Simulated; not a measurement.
A free-standing Janus 1T monolayer of PbBrI was relaxed with 4 functionals, cell and atoms free, the symmetry of the start kept (meshes: PBE 6×6×1, r2SCAN 6×6×1, PBEsol 6×6×1, LDA 6×6×1). Computed, not measured; no magnetism was allowed, and whether the structure is a known phase isn't checked.

The LDA result:
```
Pb Br I
1.0
     4.37820    0.00000    0.00000
    -2.18910    3.79163    0.00000
     0.00000    0.00000   30.49695
Pb Br I
1 1 1
Direct
  0.00000 0.00000 0.29859
  0.33333 0.66667 0.35110
  0.66667 0.33333 0.23565
```
Two periodic directions, a and b.

In-plane lattice: a = 4.378 Å, b = 4.378 Å, γ = 120.0°; thickness between the outer nuclei 3.52 Å. Pb has 3 Br at 2.99 Å and 3 I at 3.17 Å; Br has 3 Pb at 2.99 Å; I has 3 Pb at 3.17 Å.

Q: Order the functionals by the relaxed area, smallest first.
A. PBE
B. LDA
C. PBEsol
D. r2SCAN

A: B (5.53 Å²/atom), C (5.73 Å²/atom), D (5.94 Å²/atom), A (6.05 Å²/atom).

Q: How does the cell change with r2SCAN?

A: a = 4.538 Å; the area differs by +7.4 % from LDA's. Pb is surrounded by 3 Br at 3.07 Å and 3 I at 3.25 Å; Br is surrounded by 3 Pb at 3.07 Å; I is surrounded by 3 Pb at 3.25 Å.

Q: What lattice does PBE give?

A: a = 4.577 Å; the area differs by +9.3 % from LDA's. Pb has 3 Br at 3.09 Å and 3 I at 3.27 Å; Br has 3 Pb at 3.09 Å; I has 3 Pb at 3.27 Å.

Q: Held at the r2SCAN cell, what mean stress do LDA and PBE find, and does its sign point to their own minimum?

A: Yes. LDA -1.46 N/m, and its relaxed area is -6.9 % from r2SCAN's; PBE +0.41 N/m, and its relaxed area is +1.7 % from r2SCAN's. Compression counts positive, so a positive stress asks for a larger cell.

Wall time of the runs with 3 atoms in the input: LDA single point, 3.7 s; PBE band structure, 6.5 s; LDA relaxation, 12 s; PBEsol relaxation, 12 s; PBE relaxation, 19 s; r2SCAN relaxation, 41 s. They ran on 4 threads of Arm Neoverse V2. Launch command: `dft run input.yaml --threads 4 --pin off --max-ram 5529MiB --backend cpu --events-out ev --progress --plain --runs-dir out`. This isn't a like-for-like benchmark. The hosts were shared, and the program was a development build.
